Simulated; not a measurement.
Level of theory: DFT PBE, scalar-relativistic, plane waves, PAW. Settings: cutoff 420 eV, Γ-centred meshes spaced at most about 0.3 Å⁻¹, and about 0.25 Å⁻¹ or finer for metals (2π included), Gaussian smearing. No spin polarisation.

Temperature and zero-point effects are left out.

Two forms of Mg₃ZnTe₄ were relaxed alike.

A.

```yaml
crystal:
  lattice:
    - [4.18738, 0.00000, 0.00000]
    - [0.00000, 4.18738, 0.00000]
    - [0.00000, 0.00000, 11.90362]
  atoms:
    - { symbol: Mg, position: [0.50000, 0.50000, 0.24869] }
    - { symbol: Mg, position: [0.00000, 0.00000, 0.50000] }
    - { symbol: Mg, position: [0.50000, 0.50000, 0.75131] }
    - { symbol: Zn, position: [0.00000, 0.00000, 0.00000] }
    - { symbol: Te, position: [0.00000, 0.00000, 0.24590] }
    - { symbol: Te, position: [0.50000, 0.50000, 0.50000] }
    - { symbol: Te, position: [0.00000, 0.00000, 0.75410] }
    - { symbol: Te, position: [0.50000, 0.50000, 0.00000] }
```

B.

```yaml
crystal:
  lattice:
    - [4.53318, 0.00000, 0.00000]
    - [0.00000, 4.53318, 0.00000]
    - [0.00000, 0.00000, 12.92369]
  atoms:
    - { symbol: Mg, position: [0.00000, 0.00000, 0.75663] }
    - { symbol: Mg, position: [0.50000, 0.50000, 0.50000] }
    - { symbol: Mg, position: [0.00000, 0.00000, 0.24337] }
    - { symbol: Zn, position: [0.50000, 0.50000, 0.00000] }
    - { symbol: Te, position: [0.50000, 0.00000, 0.62834] }
    - { symbol: Te, position: [0.00000, 0.50000, 0.37166] }
    - { symbol: Te, position: [0.50000, 0.00000, 0.11486] }
    - { symbol: Te, position: [0.00000, 0.50000, 0.88514] }
```

**Question.** Which would you expect to be lower, and how large is the difference?

**Answer.** B is lower, by 131 meV/atom. A has Mg and Zn ordered on rock salt sites, space group P4/mmm (No. 123), 26.1 Å³/atom and no gap on its mesh; B has Mg and Zn ordered on zinc blende sites, space group P-4m2 (No. 115), 33.2 Å³/atom and a gap of 1.82 eV. Counting Te atoms around Mg and Zn (those within 1.25 times the shortest such distance or 1.15 times the sum of covalent radii, 1.27 where that leaves under three), A has Mg 6, Zn 6 and B has Mg 4, Zn 4. The lower one is the more open, so pressure narrows the difference. In A, around Mg on a site of symmetry 4mm lie 6 Te at 2.96–2.99 Å; Zn has 6 Te at 2.93–2.96 Å; around Te on a site of symmetry 4mm lie 1 Zn at 2.93 Å and 5 Mg at 2.96–3.02 Å; 3 more sites not described. In B, around Mg on a site of symmetry 2mm lie 4 Te at 2.81 Å; Zn has 4 Te at 2.71 Å; Te on its first site is surrounded by 4 Mg at 2.81 Å; 2 more sites not described. Both come from invented guesses. Shaken at random and relaxed again, B came back. Checks on B: phonons real on a 2×2×1 q mesh, imaginary between its points (to 12i cm⁻¹, which can come from the interpolation).

Spin–orbit coupling, which can matter for Te, is left out. Kohn–Sham gaps at this level usually fall short of measured ones. The missing spin–orbit coupling can work the other way here. Cells without such a test can be saddle points.
